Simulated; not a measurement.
## BeP2, single run

Launch command:

```bash
dft run input.yaml --threads 1 --pin off --max-ram 2560MiB --backend cpu --events-out ev --progress --plain --runs-dir out
```

input.yaml:

```yaml
crystal:
  lattice:
    - [4.2352152, 0.0, 0.0]
    - [-2.1176072, 3.6678064, 0.0]
    - [0.0, 0.0, 4.6842128]
  atoms:
    - { symbol: Be, position: [0.47, 0.0, 0.3333] }
    - { symbol: Be, position: [0.0, 0.47, 0.66663] }
    - { symbol: Be, position: [0.53, 0.53, 0.99997] }
    - { symbol: P, position: [0.419, 0.269, 0.213] }
    - { symbol: P, position: [0.731, 0.15, 0.54633] }
    - { symbol: P, position: [0.85, 0.581, 0.87967] }
    - { symbol: P, position: [0.269, 0.419, 0.787] }
    - { symbol: P, position: [0.15, 0.731, 0.45367] }
    - { symbol: P, position: [0.581, 0.85, 0.12033] }
  symmetry: { tolerance: 0.0003 }
kpoints:
  mp_grid: { grid: [4, 4, 3], shift: [0, 0, 0] }
magnetization:
  spin_polarized: false
scf:
  occupations: { method: cold, width: 0.0132 }
  max_iter: 100
hamiltonian:
  pseudopotentials: { kind: paw }
  xc: r2scan
basis:
  ecutwfc: 500
output:
  forces: true
  stress: true
  eigenvalues: true
```

Origin of the cell: a known structure type with other elements, at an estimated volume, so it need not be a known compound.

Output (shortened):

```
SCF iter   1: F=—  HF=-4758.202568 eV  Δρ=3.57e-2  dr2=7.32e-1  dr2_τ=2.52e0
SCF iter   2: F=—  HF=-4758.386490 eV  S|Δr|=    0.00e0  Δρ=2.15e-2  dr2=2.66e-1  dr2_τ=9.08e-3  defer=27
SCF iter   3: F=—  HF=-4758.364065 eV  S|Δr|=    0.00e0  Δρ=3.31e-3  dr2=4.96e-3  dr2_τ=2.26e-3  defer=18
SCF iter   4: F=—  HF=-4758.364264 eV  S|Δr|=    0.00e0  Δρ=1.55e-3  dr2=1.02e-3  dr2_τ=2.03e-4  defer=18
SCF iter   5: F=—  HF=-4758.364568 eV  S|Δr|=    0.00e0  Δρ=1.33e-4  dr2=9.98e-6  dr2_τ=2.79e-6  defer=18
SCF iter   6: F=—  HF=-4758.364577 eV  S|Δr|=    0.00e0  Δρ=3.03e-5  dr2=5.04e-7  dr2_τ=7.18e-8  defer=18
SCF iter   7: F=-4758.364578 eV  HF=-4758.364578 eV  S|Δr|=    0.00e0  Δρ=5.08e-6  dr2=1.14e-8  dr2_τ=6.84e-10
SCF 1 converged in 7 iterations: F = -4758.364578 eV  dr2 = 1.14e-8
SCF converged after 7 iterations
Stability not checked: this state was not tested for a lower state beside it, because cold or Methfessel-Paxton smearing, or corrected tetrahedra, fill the levels in a way that the test cannot read (fill_not_monotonic; […]
Free energy (F): -4758.364578 eV
Harris-Foulkes:  -4758.364578 eV  (|F-HF|=1.05e-8)
Internal energy: -4758.364161 eV  (E = F + TS)
E sigma→0 (E₀):  -4758.364439 eV
[… 24 lines left out …]
  atom   5  P      4.906578   -11.131648     7.189559
  atom   6  P      7.187000     9.815045     7.189559
  atom   7  P      7.186999    -9.815046    -7.189559
  atom   8  P    -12.093579    -1.316601    -7.189559
  atom   9  P      4.906579    11.131647    -7.189559
  max |Σ_I F_I| component: 1.78e-15 eV/Å
--- Stress (GPa, compression-positive) ---
      337.457278       0.000000       0.000000
        0.000000     337.457278      -0.000000
        0.000000      -0.000000     329.233538
  P = ⅓ Tr σ = 334.7160 GPa (3347.160 kbar)
```

Q: What went wrong?

A: It holds a lattice far too small: `crystal.lattice` scaled. Self-consistency was reached. Its numbers aren't properties of the system.

Time: 2.9 s on 1 thread of Intel(R) Xeon(R) 6975P-C (Granite Rapids), with other jobs on the host, peak memory 0.49 GiB, from the program's own first density.
